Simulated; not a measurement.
# Dielectric response of BN (10-10) films

How well do thin wurtzite BN (10-10) films screen a perpendicular field?

Main program and level: unnamed code; plane-wave DFT, PBEsol, built-in PAW.

Most raw output is cut from this account.

## (1) The starting structure

The cell holds 12 atoms: 6 B and 6 N. Its edges and angles: a = 2.550 Å, b = 4.220 Å, c = 23.153 Å, α = 90.0°, β = 90.0°, γ = 90.0°. It derives from BN (wurtzite BN). Vacuum lies along c.

Coordinates:

```xyz
12
Lattice="2.5500 0.0000 0.0000 0.0000 4.2200 0.0000 0.0000 0.0000 23.1529" Properties=species:S:1:pos:R:3
B     0.0000    0.0000    9.0000
N     0.0000    1.5825    9.0000
B     1.2750    2.1100    9.7361
N     1.2750    3.6925    9.7361
B     1.2750    0.0000   11.2084
N     1.2750    1.5825   11.2084
B     0.0000    2.1100   11.9445
N     0.0000    3.6925   11.9445
B     0.0000    0.0000   13.4167
N     0.0000    1.5825   13.4167
B     1.2750    2.1100   14.1529
N     1.2750    3.6925   14.1529
```

## (2) Relaxation, 12 atoms, units 3

The structure is relaxed first, because levels and dipoles at a surface follow the positions of the outer atoms.

input.yaml reads:

```yaml
crystal:
  lattice:
    - [2.55, 0.0, 0.0]
    - [0.0, 4.22, 0.0]
    - [0.0, 0.0, 23.1528511525]
  atoms:
    - { symbol: B, position: [0.0, 0.0, 0.3887210236] }
    - { symbol: "N", position: [0.0, 0.375, 0.3887210236] }
    - { symbol: B, position: [0.5, 0.5, 0.4205150169] }
    - { symbol: "N", position: [0.5, 0.875, 0.4205150169] }
    - { symbol: B, position: [0.5, 0.0, 0.4841030034] }
    - { symbol: "N", position: [0.5, 0.375, 0.4841030034] }
    - { symbol: B, position: [0.0, 0.5, 0.5158969966] }
    - { symbol: "N", position: [0.0, 0.875, 0.5158969966] }
    - { symbol: B, position: [0.0, 0.0, 0.5794849831] }
    - { symbol: "N", position: [0.0, 0.375, 0.5794849831] }
    - { symbol: B, position: [0.5, 0.5, 0.6112789764] }
    - { symbol: "N", position: [0.5, 0.875, 0.6112789764] }
kpoints:
  mp_grid: { grid: [10, 6, 1] }
hamiltonian:
  xc: pbesol
scf:
  occupations: { method: fixed }
  convergence: { dr2_threshold: 1.0e-09 }
efield:
  axis: 3
  dipole_correction: true
  ramp_position: 0.97
  ramp_width: 0.06
relax:
  f_tol: 0.003
  max_steps: 100
output:
  write_potential: true
  write_density: true
  volumetric_format: npy
```

The run is started by

```sh
$ dft run input.yaml --threads 4 --pin off --max-ram 6144MiB --backend cpu --events-out ev --progress --plain --runs-dir out
```

It took 18 s on 4 threads of Intel Xeon 6975P-C (Granite Rapids), shared host; peak memory 0.66 GiB.

The steps of the relaxation:

```
step  energy less that of the first step (eV)  largest force component (eV/Å)
   1                                   0.0000                          4.3730
   2                                  -1.9710                          2.6551
   3                                  -2.5548                          1.1613
   4                                  -2.7038                          0.2941
   5                                  -2.7181                          0.1561
   6                                  -2.7205                          0.0354
   7                                  -2.7207                          0.0030
```

The run keeps the 2 symmetry operations that it works with, so distortions that break them were not tested.

The atoms that moved most (Å):

```
atom     dx      dy      dz  length
 B11  0.000   0.121  -0.236   0.265
  B1  0.000   0.121   0.236   0.265
  B9  0.000  -0.020   0.116   0.118
  B3  0.000  -0.020  -0.116   0.118
  N4  0.000  -0.034  -0.106   0.111
 N10  0.000  -0.034   0.106   0.111
  N2  0.000  -0.076   0.076   0.108
 N12  0.000  -0.076  -0.076   0.108
```

Final coordinates:

```xyz
12
Lattice="2.5500 0.0000 0.0000 0.0000 4.2200 0.0000 0.0000 0.0000 23.1529" Properties=species:S:1:pos:R:3
B     0.0000    0.1209    9.2359
N     0.0000    1.5061    9.0758
B     1.2750    2.0900    9.6202
N     1.2750    3.6590    9.6301
B     1.2750    0.0161   11.2509
N     1.2750    1.5755   11.2436
B     0.0000    2.1261   11.9019
N     0.0000    3.6855   11.9093
B     0.0000   -0.0200   13.5326
N     0.0000    1.5490   13.5227
B     1.2750    2.2309   13.9169
N     1.2750    3.6161   14.0770
```

This step gave:

```yaml
gap_on_the_k_mesh: 3.586 eV
dipole_along_the_normal: -3.16e-7 e·Å
ionisation_energy_upper_face: 6.186 eV
electron_affinity_upper_face: 2.600 eV
```

Running mean over 2.208 Å of the planar mean; the ramp of the sawtooth is left out. The electron's electrostatic potential energy less the highest filled level by z:

```
z (Å)  electron's electrostatic potential energy less the highest filled level (eV)
  3.5                                                                          6.19
  4.0                                                                          6.19
  4.5                                                                          6.19
  5.0                                                                          6.19
  5.5                                                                          6.18
  6.0                                                                          6.18
  6.5                                                                          6.15
  7.0                                                                          5.99
  7.5                                                                          5.19
  8.0                                                                          1.92
  8.5                                                                         -3.62
  9.0                                                                         -7.53
  9.5                                                                         -8.82
 10.0                                                                         -9.61
 10.5                                                                         -9.41
 11.0                                                                         -8.95
 11.5                                                                         -9.14
 12.0                                                                         -9.00
 12.5                                                                         -9.19
 13.0                                                                         -9.70
 13.5                                                                         -9.08
 14.0                                                                         -8.10
 14.5                                                                         -5.15
 15.0                                                                         0.322
 15.5                                                                          4.54
 16.0                                                                          5.87
 16.5                                                                          6.12
 17.0                                                                          6.17
 17.5                                                                          6.18
 18.0                                                                          6.19
 18.5                                                                          6.19
 19.0                                                                          6.19
 19.5                                                                          6.19
 20.0                                                                          6.19
```

The relaxation took 7 steps and lowered the energy by 2.7 eV; the largest force on the free atoms ends at 0.0030 eV/Å.

The gap is 3.59 eV, with the valence edge 6.19 eV and the conduction edge 2.60 eV under the upper vacuum level.

## (3) Single point on the relaxed film, 12 atoms, units 3

The film was relaxed beforehand; a single point on the relaxed positions gives its levels and potential.

input.yaml reads:

```yaml
crystal:
  lattice:
    - [2.55, 0.0, 0.0]
    - [0.0, 4.22, 0.0]
    - [0.0, 0.0, 23.1528511525]
  atoms:
    - { symbol: B, position: [0.0, 0.0286497035, 0.3989112085] }
    - { symbol: "N", position: [0.0, 0.3568868271, 0.3919964169] }
    - { symbol: B, position: [0.5, 0.4952534929, 0.4155101019] }
    - { symbol: "N", position: [0.5, 0.8670566029, 0.4159364691] }
    - { symbol: B, position: [0.5, 0.003815938, 0.4859402482] }
    - { symbol: "N", position: [0.5, 0.3733374238, 0.485623531] }
    - { symbol: B, position: [0.0, 0.5038159369, 0.5140597515] }
    - { symbol: "N", position: [0.0, 0.8733374246, 0.5143764678] }
    - { symbol: B, position: [0.0, -0.0047465016, 0.5844898989] }
    - { symbol: "N", position: [0.0, 0.3670566068, 0.5840635307] }
    - { symbol: B, position: [0.5, 0.5286497106, 0.6010887911] }
    - { symbol: "N", position: [0.5, 0.8568868345, 0.6080035845] }
kpoints:
  mp_grid: { grid: [10, 6, 1] }
hamiltonian:
  xc: pbesol
scf:
  occupations: { method: fixed }
  convergence: { dr2_threshold: 1.0e-09 }
efield:
  axis: 3
  dipole_correction: true
  ramp_position: 0.97
  ramp_width: 0.06
output:
  eigenvalues: true
  write_potential: true
  write_density: true
  volumetric_format: npy
```

The job ended after 4 s (4 threads; peak memory 0.71 GiB).

This step gave:

```yaml
dipole_along_the_normal: 4.84e-7 e·Å
```

Running mean over 2.208 Å of the planar mean; the ramp of the sawtooth is left out. The electron's electrostatic potential energy less the highest filled level by z:

z (Å), electron's electrostatic potential energy less the highest filled level (eV) and a bar from the least value:
```
      3.5       6.19 ##############################
      4.0       6.19 ##############################
      4.5       6.19 ##############################
      5.0       6.19 ##############################
      5.5       6.18 ##############################
      6.0       6.18 ##############################
      6.5       6.15 ##############################
      7.0       5.99 ##############################
      7.5       5.19 ############################
      8.0       1.92 ######################
      8.5      -3.62 ###########
      9.0      -7.53 ####
      9.5      -8.82 ##
     10.0      -9.61 
     10.5      -9.41 #
     11.0      -8.95 #
     11.5      -9.14 #
     12.0      -9.00 #
     12.5      -9.19 #
     13.0      -9.70 
     13.5      -9.08 #
     14.0      -8.10 ###
     14.5      -5.15 #########
     15.0       0.32 ###################
     15.5       4.54 ###########################
     16.0       5.87 #############################
     16.5       6.12 ##############################
     17.0       6.17 ##############################
     17.5       6.18 ##############################
     18.0       6.19 ##############################
     18.5       6.19 ##############################
     19.0       6.19 ##############################
     19.5       6.19 ##############################
     20.0       6.19 ##############################
```

The gap is 3.59 eV, with the valence edge 6.19 eV and the conduction edge 2.60 eV under the upper vacuum level.

## (4) Atoms held, 12 atoms, units 3, field 0.1 V/Å

A sawtooth potential applies the field, turning back in the middle of the vacuum. With the dipole correction the typed value is the field outside the slab. The induced dipole is small, so the SCF threshold is tight.

input.yaml, as its differences from that of step 3:

```diff
@@ -24,3 +24,3 @@
   occupations: { method: fixed }
-  convergence: { dr2_threshold: 1.0e-09 }
+  convergence: { dr2_threshold: 1.0e-10 }
 efield:
@@ -30,4 +30,4 @@
   ramp_width: 0.06
+  amplitude: 0.1
 output:
-  eigenvalues: true
   write_potential: true
```

Wall time 4.8 s (4 threads); peak memory 0.69 GiB; 18 s of CPU time.

Numbers from this step:

| Property | Result |
| --- | --- |
| gap on the k-mesh | 3.541 eV |
| dipole along the normal | 0.03538 e·Å |

The dipole is 0.0354 e·Å, and the gap on the mesh 3.541 eV.

## (5) Single point, 12 atoms, units 3, field -0.1 V/Å

input.yaml, as its differences from that of step 4:

```diff
@@ -30,3 +30,3 @@
   ramp_width: 0.06
-  amplitude: 0.1
+  amplitude: -0.1
 output:
```

Elapsed: 4.8 s, on 4 threads; peak memory 0.69 GiB.

The dipole is -0.0354 e·Å, and the gap on the mesh 3.541 eV.

## (6) Response with the atoms held, 12 atoms, units 3

This step: plane-wave DFT, PBEsol, built-in PAW; response to a field along the normal, atoms held.

The two fields give this film's response with the atoms held: the electronic part.

Numbers from this step:

| Quantity | Value |
| --- | --- |
| equivalent conductor thickness p/(ε₀AE) | 5.950 Å |
| distance between the outer atoms | 5.001 Å |
| thickness | 6.625 Å |

Local field over the applied field, running mean. From the potentials at -0.1 and 0.1 V/Å; running mean over 2.208 Å, taken twice. Table of local field over applied field by z:

| z (Å) | local field over applied field |
| --- | --- |
| 4.5 | 0.999 |
| 5.0 | 0.997 |
| 5.5 | 0.990 |
| 6.0 | 0.972 |
| 6.5 | 0.930 |
| 7.0 | 0.853 |
| 7.5 | 0.736 |
| 8.0 | 0.591 |
| 8.5 | 0.441 |
| 9.0 | 0.316 |
| 9.5 | 0.232 |
| 10.0 | 0.188 |
| 10.5 | 0.174 |
| 11.0 | 0.173 |
| 11.5 | 0.173 |
| 12.0 | 0.173 |
| 12.5 | 0.173 |
| 13.0 | 0.181 |
| 13.5 | 0.214 |
| 14.0 | 0.285 |
| 14.5 | 0.399 |
| 15.0 | 0.544 |
| 15.5 | 0.694 |
| 16.0 | 0.821 |
| 16.5 | 0.911 |
| 17.0 | 0.962 |
| 17.5 | 0.986 |
| 18.0 | 0.995 |
| 18.5 | 0.998 |

Electrons, planar mean, per unit field. Table of induced electron density by z:

z (Å), induced electron density (e/Å³ per V/Å) and a bar from the least value:
```
      4.5    0.00000 ###############
      5.0    0.00001 ###############
      5.5    0.00002 ###############
      6.0    0.00007 ################
      6.5    0.00021 ################
      7.0    0.00060 ##################
      7.5    0.00152 ######################
      8.0    0.00299 #############################
      8.5    0.00317 ##############################
      9.0    0.00170 #######################
      9.5   -0.00107 ##########
     10.0   -0.00058 #############
     10.5   -0.00015 ###############
     11.0    0.00065 ##################
     11.5    0.00082 ###################
     12.0   -0.00160 ########
     12.5    0.00005 ################
     13.0    0.00042 #################
     13.5    0.00141 ######################
     14.0   -0.00144 #########
     14.5   -0.00256 ####
     15.0   -0.00333 
     15.5   -0.00194 ######
     16.0   -0.00081 ############
     16.5   -0.00029 ##############
     17.0   -0.00010 ###############
     17.5   -0.00003 ###############
     18.0   -0.00001 ###############
     18.5    0.00000 ###############
```

By hand: between -0.1 and 0.1 V/Å the dipole changes by 0.07077 e·Å, a slope of 0.3538 e·Å²/V. A perfect conductor of thickness t has p = ε₀AEt, so t = 180.95 × 0.3538 / 10.761 = 5.95 Å (e/ε₀ = 180.95 V·Å, A in Å²).

The induced dipole is that of a conductor 5.95 Å thick.

## (7) Field on, atoms free, 12 atoms, field 0.05 V/Å

This step: plane-wave DFT, PBEsol, built-in PAW.

Now the atoms may follow the field. A weak field makes forces of meV/Å to tens of meV/Å, so the force tolerance is set well below the usual one.

input.yaml, as its differences from that of step 5:

```diff
@@ -30,3 +30,6 @@
   ramp_width: 0.06
-  amplitude: -0.1
+  amplitude: 0.05
+relax:
+  f_tol: 0.0006
+  max_steps: 70
 output:
```

The job ended after 11 s (4 threads; peak memory 0.67 GiB).

Hardly anything moved in the relaxation; the energy changed by under 0.2 meV an atom.

Numbers from this step:

* gap on the k-mesh: 3.576 eV
* dipole along the normal: 0.01947 e·Å

The relaxation took 5 steps and lowered the energy by 4.6e-5 eV; the largest force on the free atoms ends at 4.7e-4 eV/Å.

The dipole is 0.0195 e·Å, and the gap on the mesh 3.576 eV.

## (8) Relaxing in the field, 12 atoms, field -0.05 V/Å

The opposite sign, again from the field-free geometry; the difference of the two cancels what relaxes without a field.

input.yaml, as its differences from that of step 7:

```diff
@@ -30,3 +30,3 @@
   ramp_width: 0.06
-  amplitude: 0.05
+  amplitude: -0.05
 relax:
```

The job ended after 12 s (4 threads; peak memory 0.67 GiB; 43 s of CPU time).

No atom moved by 0.005 Å in the relaxation.

The relaxation took 5 steps and lowered the energy by 4.6e-5 eV; the largest force on the free atoms ends at 4.7e-4 eV/Å.

The dipole is -0.0195 e·Å, and the gap on the mesh 3.576 eV.

## (9) Response with the atoms relaxed, 12 atoms, units 3

This step: plane-wave DFT, PBEsol, built-in PAW; response to a field along the normal, atoms relaxed.

The two relaxed runs give the static response.

Numbers from this step:

```
equivalent conductor thickness p/(ε₀AE) : 6.547 Å
```

Local field over the applied field, running mean. From the potentials at -0.05 and 0.05 V/Å; running mean over 2.208 Å, taken twice. Table of local field over applied field by z:

```
z (Å)  local field over applied field
  4.5                           0.999
  5.0                           0.997
  5.5                           0.990
  6.0                           0.972
  6.5                           0.929
  7.0                           0.852
  7.5                           0.731
  8.0                           0.570
  8.5                           0.401
  9.0                           0.252
  9.5                           0.139
 10.0                          0.0838
 10.5                          0.0688
 11.0                          0.0707
 11.5                          0.0757
 12.0                          0.0727
 12.5                          0.0684
 13.0                          0.0763
 13.5                           0.116
 14.0                           0.213
 14.5                           0.353
 15.0                           0.518
 15.5                           0.685
 16.0                           0.820
 16.5                           0.910
 17.0                           0.963
 17.5                           0.987
 18.0                           0.995
 18.5                           0.998
```

The induced dipole is that of a conductor 6.55 Å thick.

[end of part 1 of 3]

[Logs are printed without paths, hosts, clocks, repeated set-up lines and the standing remarks that a program may print on its own settings, such as how far it seeks lower states.]

[Hosts, paths, dates, database ids (printed as entryN), source tags and the programs' standing remarks are cut or masked in the printed files.]

[Maps of the electrostatic potential energy from the program leave out the sawtooth potential of an applied field or a dipole correction, so their vacuum need not be flat; planar profiles and work functions include it.]
